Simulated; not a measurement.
## CdTe: from a guess to a relaxed structure

Computed with an electronic-structure code, DFT PBE, scalar-relativistic, plane waves, PAW. Cutoff 420 eV, Gaussian smearing, Γ-centred meshes. Cell and atoms relax first on a coarse mesh and then on a finer one. In between, the cell is made exact in the group found at 0.06 Å. In metals the finer mesh still leaves noise of several meV/atom or more. The steps can't lower the symmetry of their start. No spin polarisation.

The cell of CdTe is invented: 4-connected net, two elements alternating (P4_2/mmc, No. 131). Lengths were set from tabulated atomic sizes, so they are only a guess.

```cif
data_structure
_symmetry_space_group_name_H-M 'P 1'
_symmetry_Int_Tables_number 1
_cell_length_a 4.1927
_cell_length_b 4.1927
_cell_length_c 7.3720
_cell_angle_alpha 90.000
_cell_angle_beta 90.000
_cell_angle_gamma 90.000
_cell_volume 129.59
loop_
_atom_site_label
_atom_site_type_symbol
_atom_site_fract_x
_atom_site_fract_y
_atom_site_fract_z
_atom_site_occupancy
Cd1 Cd 0.50000 0.00000 0.00000 1
Cd2 Cd 0.00000 0.50000 0.50000 1
Te1 Te 0.00000 0.00000 0.25000 1
Te2 Te 0.00000 0.00000 0.75000 1
```

The zero of energy is the elements' standard structures at the same level; no fitted shifts are applied.

Q: Where does the relaxation end?

A: The symmetry stays P4_2/mmc (No. 131). The volume per atom grows by 17.7 %, from 32.4 to 38.1 Å³. The shortest distance goes from 2.79 Å (Cd–Te) to 2.95 Å (Cd–Te). The energy falls by about 0.13 eV/atom (the start's value is from the coarse mesh). Conventional cell: a = 4.394 Å, c = 7.901 Å. Cd is surrounded by 4 Te at 2.95 Å; around Te lie 4 Cd at 2.95 Å.

```yaml
crystal:
  lattice:
    - [4.39352, 0.00000, 0.00000]
    - [0.00000, 4.39352, 0.00000]
    - [0.00000, 0.00000, 7.90119]
  atoms:
    - { symbol: Cd, position: [0.50000, 0.00000, 0.00000] }
    - { symbol: Cd, position: [0.00000, 0.50000, 0.50000] }
    - { symbol: Te, position: [0.00000, 0.00000, 0.25000] }
    - { symbol: Te, position: [0.00000, 0.00000, 0.75000] }
```

Q: How does it come out in energy, and is it a metal?

A: The formation energy is −0.12 eV/atom and the gap on the 10×10×6 mesh of the 4-atom cell is 0 eV (a metal).

A negative formation energy is needed for stability but isn't enough: competing phases decide.

The last run used Gaussian smearing of 0.10 eV. Spin–orbit coupling, which can matter for Te, is left out. The zero gap may come from the functional, which often closes small gaps. The reference form of Te is held partly by dispersion forces, which this level lacks. Symmetry constrained the relaxation, so the result can be a saddle point.

Wall time of the runs with 4 atoms in the input, where recorded: PBE single point, 2.8 s; PBE cell relaxation (2 runs), 17 to 66 s each. They ran on one thread of Intel Xeon 6975P-C (Granite Rapids). Launch command: `dft run input.yaml --threads 1 --pin off --max-ram 2048MiB --backend cpu --events-out ev --progress --plain --runs-dir out`. Each time covers all that its run computed. The hosts were shared, and the program was a development build.
